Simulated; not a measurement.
All numbers below come from DFT PBE, scalar-relativistic, plane waves, PAW. All cells share a 420 eV cutoff and Γ-centred k meshes spaced at most about 0.3 Å⁻¹ (about 0.25 or finer for metals, 2π included). No spin polarisation in the final relaxations.

Each of these unrelaxed guesses is relaxed in cell and atoms within its symmetry. A guess keeps its type if space group and coordination stay and the shape of the cell changes little (axis ratios within about 15 %, angles within 6°); the volume may change.

1. ZnSO4

Space group P-43m (No. 215). a = 3.981 Å, b = 3.981 Å, c = 3.981 Å, α = 90.00°, β = 90.00°, γ = 90.00°
```json
{"atom": "Zn", "site": "1b", "symmetry": "-43m", "x": "0.5000", "y": "0.5000", "z": "0.5000"}
{"atom": "S", "site": "1a", "symmetry": "-43m", "x": "0.0000", "y": "0.0000", "z": "0.0000"}
{"atom": "O", "site": "4e", "symmetry": ".3m", "x": "0.1480", "y": "0.1480", "z": "0.1480"}
```

2. TaAlO4

Space group I4/mmm (No. 139). a = 5.916 Å, b = 5.916 Å, c = 4.737 Å, α = 90.00°, β = 90.00°, γ = 90.00°
| atom | site | symmetry | x | y | z |
| --- | --- | --- | --- | --- | --- |
| Ta | 2a | 4/mmm | 0.0000 | 0.0000 | 0.0000 |
| Al | 2b | 4/mmm | 0.0000 | 0.0000 | 0.5000 |
| O | 8h | m.2m | 0.7049 | 0.7049 | 0.0000 |

**Question.** Which guesses survive the relaxation?

**Answer.** Guess 1 keeps its type.

```csv
guess,kept,start group,end group,V start (Å³/atom),V end,"b/a and c/a, end over start",nearest neighbours start,nearest neighbours end
1,yes,P-43m,P-43m,10.5,10.9,"1.00, 1.00","O 1, S 4, Zn 4","O 1, S 4, Zn 4"
2,no,I4/mmm,I4/mmm,13.8,22.4,"1.00, 2.34","Al 4, O 1, Ta 6","Al 4, O 2, Ta 4"
```

Neighbours count within 15 % of an atom's shortest distance; end groups are read at 0.02 Å (0.05 Å in metals).

No dispersion correction is applied, so the spacing and binding between layers, chains or molecules are poorly described (TaAlO4 I4/mmm). These runs have no spin–orbit coupling, which can matter for Ta. Cells relaxed within their symmetry can be saddle points.

Of two of the runs behind this (PBE cell relaxation; inputs of 6 atoms), the shorter took 8.7 s of wall time and the longer 21 s, on one thread of Arm Neoverse V2 or Intel Xeon 6975P-C (Granite Rapids). Launch command: `dft run input.yaml --threads 1 --pin off --max-ram 2560MiB --backend cpu --events-out ev --progress --plain --runs-dir out`. The hosts were shared with other jobs. The program was a development build.
